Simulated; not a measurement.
CuScO₂ (3R delafossite) under strain

CuScO₂ (3R delafossite), relaxed with r2SCAN in a PAW code. Space group R-3m (No. 166), trigonal; conventional cell a = 3.216 Å, c = 17.031 Å, 12.71 Å³ an atom. Around Cu lie 2 O at 1.82 Å; around Sc lie 6 O at 2.12 Å; around O lie 1 Cu at 1.82 Å and 3 Sc at 2.12 Å.

The axes x, y and z are those of this cell:
```
Cu Sc O
1.0
     1.60793    0.92834    5.67687
    -1.60793    0.92834    5.67687
     0.00000   -1.85668    5.67687
Cu Sc O
1 1 2
Cartesian
  0.0000 0.0000 0.0000
  0.0000 0.0000 8.5153
  0.0000 0.0000 1.8216
  0.0000 0.0000 15.2090
```

Unstrained: With PBE the gap is 2.226 eV and direct, at L. With r2SCAN the gap is 2.466 eV and direct, at L. With HSE06 the valence top lies at k = (1/6, -1/2, -1/6) and the conduction bottom at L, 3.597 eV higher; the smallest vertical gap, at L, is 3.652 eV. Meshes: PBE 10×10×10, r2SCAN 10×10×10, HSE06 6×6×6. Strains are changes of length per length. After each strain the atoms were relaxed again with r2SCAN in this cell and within any symmetry left, so distortions that break it or need a larger cell weren't tested; points keep the names that they have in the unstrained zone. Note: simulated data, non-magnetic, for a generated structure that need not be the stable one.

Changes of the least gap in eV (an overlap counts as a negative gap):
```json
{"strain": "uniaxial +2.5 % along z", "volume change (%)": "+2.5", "space group": "R-3m", "PBE": "-0.024", "r2SCAN": "-0.021", "HSE06": "–", "energy rise, r2SCAN (meV/atom)": "9.4"}
{"strain": "epitaxial -4.0 % in the xy plane, free normal strain +2.16 %", "volume change (%)": "-5.8", "space group": "R-3m", "PBE": "-0.164", "r2SCAN": "-0.157", "HSE06": "–", "energy rise, r2SCAN (meV/atom)": "33.0"}
{"strain": "isotropic -5.0 % on every length", "volume change (%)": "-14.3", "space group": "R-3m", "PBE": "-0.077", "r2SCAN": "-0.075", "HSE06": "–", "energy rise, r2SCAN (meV/atom)": "165.8"}
{"strain": "isotropic -1.0 % on every length", "volume change (%)": "-3.0", "space group": "R-3m", "PBE": "-0.009", "r2SCAN": "-0.009", "HSE06": "–", "energy rise, r2SCAN (meV/atom)": "5.8"}
```

Uniaxial +2.5 % along z, other directions held. r2SCAN: the gap goes from 2.466 to 2.445 eV (-0.021 eV). Stress change with r2SCAN, compression positive: xx -2.35, yy -2.35, zz -9.29 GPa.

Epitaxial -4.0 % in the xy plane, free normal strain +2.16 %. r2SCAN: the gap goes from 2.466 to 2.309 eV (-0.157 eV). Stress change with r2SCAN, compression positive: xx +11.03, yy +11.03, zz -0.02 GPa.

Isotropic -5.0 % on every length. r2SCAN: the gap goes from 2.466 to 2.391 eV (-0.075 eV). Stress change with r2SCAN, compression positive: xx +28.60, yy +28.60, zz +43.51 GPa. For r2SCAN, dE_g/d ln V = 0.5 eV over this step.

Isotropic -1.0 % on every length. r2SCAN: the gap goes from 2.466 to 2.457 eV (-0.009 eV). Stress change with r2SCAN, compression positive: xx +4.31, yy +4.31, zz +6.52 GPa. For r2SCAN, dE_g/d ln V = 0.3 eV over this step.

Coordinates of k points refer to the reciprocal vectors of the primitive cell of the runs.

Wall time of the runs with 4 atoms in the input: PBE single point (5 runs), 2.3 to 3.1 s each; r2SCAN single point (5 runs), 5.8 to 7.4 s each; HSE06 single point, 1.9 min. They ran on 4 threads of Arm Neoverse V1. Launch command: `dft run input.yaml --threads 4 --pin off --max-ram 4608MiB --backend cpu --events-out ev --progress --plain --runs-dir out`. The times give a sense of scale, and aren't a controlled comparison. The hosts were shared, so the times are rough. The program was a development build.
